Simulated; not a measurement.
# BeZnO2: a single-point run

The task is a single-point run on BeZnO2. The structure is shown as the input types it. The cell is built on a prototype (ordering on wurtzite) and needn't be the phase found in nature.

Computed with an electronic-structure code (density functional or hybrid calculation with the settings of its input, plane waves (as first typed), unless a step's input says otherwise).

2 further runs of the same task are left out: 2 that didn't finish.

## Step 1: The starting structure

It takes space group P3m1 (No. 156, trigonal). The conventional cell has a = 2.933 Å, b = 2.933 Å, c = 4.954 Å, α = 90.00°, β = 90.00°, γ = 120.00°. Be (site symmetry 3m) is surrounded by 4 O at 1.58 to 1.77 Å. Zn (site symmetry 3m) has 4 O at 1.92 to 1.94 Å as nearest neighbours. O (site symmetry 3m) is surrounded by 1 Be at 1.58 Å and 3 Zn at 1.92 Å. O (site symmetry 3m) is surrounded by 3 Be at 1.77 Å and 1 Zn at 1.94 Å.

As a file:

```cif
data_structure
_symmetry_space_group_name_H-M 'P 1'
_symmetry_Int_Tables_number 1
_cell_length_a 2.9329
_cell_length_b 2.9329
_cell_length_c 4.9539
_cell_angle_alpha 90.000
_cell_angle_beta 90.000
_cell_angle_gamma 120.000
_cell_volume 36.90
loop_
_atom_site_label
_atom_site_type_symbol
_atom_site_fract_x
_atom_site_fract_y
_atom_site_fract_z
_atom_site_occupancy
Be1 Be 0.33333 0.66667 0.00886 1
Zn1 Zn 0.66667 0.33333 0.51026 1
O1 O 0.33333 0.66667 0.32857 1
O2 O 0.66667 0.33333 0.90230 1
```

## Step 2: The calculation

input.yaml reads:

```yaml
crystal:
  lattice:
    - [2.932916139, 0.0, 0.0]
    - [-1.4664580695, 2.5399798835, 0.0]
    - [0.0, 0.0, 4.9539159808]
  atoms:
    - { symbol: Be, position: [0.3333333333, 0.6666666667, 0.0088623104] }
    - { symbol: Zn, position: [0.6666666667, 0.3333333333, 0.510263154] }
    - { symbol: O, position: [0.3333333333, 0.6666666667, 0.3285717367] }
    - { symbol: O, position: [0.6666666667, 0.3333333333, 0.9023027991] }
kpoints:
  mp_grid: { grid: [6, 6, 2] }
hamiltonian:
  xc: hse06
scf:
  occupations: { method: fixed }
  n_extra_bands: 5
  max_iter: 92
output:
  forces: true
  stress: true
  eigenvalues: true
basis:
  ecutwfc: 120
```

On the command line:

```sh
> dft run input.yaml --threads 4 --pin off --max-ram 3686MiB --backend cpu --events-out ev --progress --plain --runs-dir out
```

**Question.** How will this run end, and is anything wrong with its input?

The run converged and reported no error, with warnings (cutoff below recommended, stress exchange threshold loose, stress scf threshold loose). It gives a pressure of -52 GPa and a largest force of 5.5 eV/Å, which is large.

The suspect setting: basis.ecutwfc is 120. The basis cutoff is far too low: the plane waves can't represent the orbitals near the cores. The potentials' recommended cutoff is 420 eV.

To check: delete basis.ecutwfc (the default then holds).

Of two timed runs behind this (inputs of 4 atoms), the shorter took 3.1 s of wall time and the longer 8 s, on 4 threads (processor not recorded). Of these: HSE06 single point, 8 s. The program was a development build.
